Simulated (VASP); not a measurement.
Wanted: the native input for a VASP 6.6.1 run.

| Property | Result |
| --- | --- |
| Task | work function |
| Functional | PBE |
| Potentials or basis | VASP PAW PBE potentials, release 64 (Mg, Si) |
| Cutoff | 520 eV |
| k mesh | 11 × 11 × 1 |
| Occupations | gaussian, width 0.03 eV |
| Spin | no spin polarisation |
| Dipole correction | yes |
| Further INCAR settings | ALGO = Normal; EDIFF = 1e-06 |

The structure of Mg2Si lies in POSCAR:

```
Mg2Si                                   
1.0
    4.4967607000      0.0000000000      0.0000000000
   -2.2483804000      3.8943090000      0.0000000000
    0.0000000000      0.0000000000     30.5221313800
  Mg              Si            
    10     5
Direct
     0.0000000000000000    0.0000000000000000    0.2354892398363943
     0.3333330000000032    0.6666669999999968    0.2901465850941423
     0.6666669999999968    0.3333330000000032    0.3490282291473606
     0.0000000000000000    0.0000000000000000    0.4097696889815792
     0.3333330000000032    0.6666669999999968    0.4699397762371569
     0.6666669999999968    0.3333330000000032    0.5300569337628407
     0.0000000000000000    0.0000000000000000    0.5902303110184209
     0.3333330000000032    0.6666669999999968    0.6509717708526394
     0.6666669999999968    0.3333330000000032    0.7098534149058578
     0.0000000000000000    0.0000000000000000    0.7645107601636054
     0.6666669999999968    0.3333330000000032    0.2573435100551986
     0.3333330000000032    0.6666669999999968    0.3797877460532924
     0.0000000000000000    0.0000000000000000    0.5000000000000000
     0.6666669999999968    0.3333330000000032    0.6202122539467076
     0.3333330000000032    0.6666669999999968    0.7426531999448061
```

The cell was built by a generator and needn't be a form met in nature.

One way to write it, as run:

INCAR

```
PREC = Accurate ; ENCUT = 520
EDIFF = 1E-6 ; ISMEAR = 0
SIGMA = 0.03 ; LREAL = F
LASPH = T ; NELM = 80
ALGO = Normal ; ISIF = 2
LWAVE = F ; LCHARG = T
LDIPOL = T ; IDIPOL = 3
DIPOL = 0.5 0.5 0.500 ; GGA = PE
LVHAR = T ; LVACPOTAV = T
KPAR = 8
```

KPOINTS

```
Automatic mesh
0
Gamma
  11 11 1
```

Potentials or basis: VASP PAW PBE potentials, release 64 (Mg, Si).

The run is started by

```console
$ cat potpaw_PBE.64/Mg/POTCAR potpaw_PBE.64/Si/POTCAR > POTCAR
$ mpirun -np 8 vasp_std > vasp.out
```

Results of the run:

* Largest force: 0.006 eV/Å
* Band gap on the k mesh: 0.43 eV, indirect (least direct gap 1.17 eV)
* Ionisation potential of the upper face: 3.28 eV

Run time: 2.2 min on 8 MPI ranks on AMD EPYC 7R13 Processor (Zen 3), with other jobs on the host, peak memory 0.72 GiB a rank.
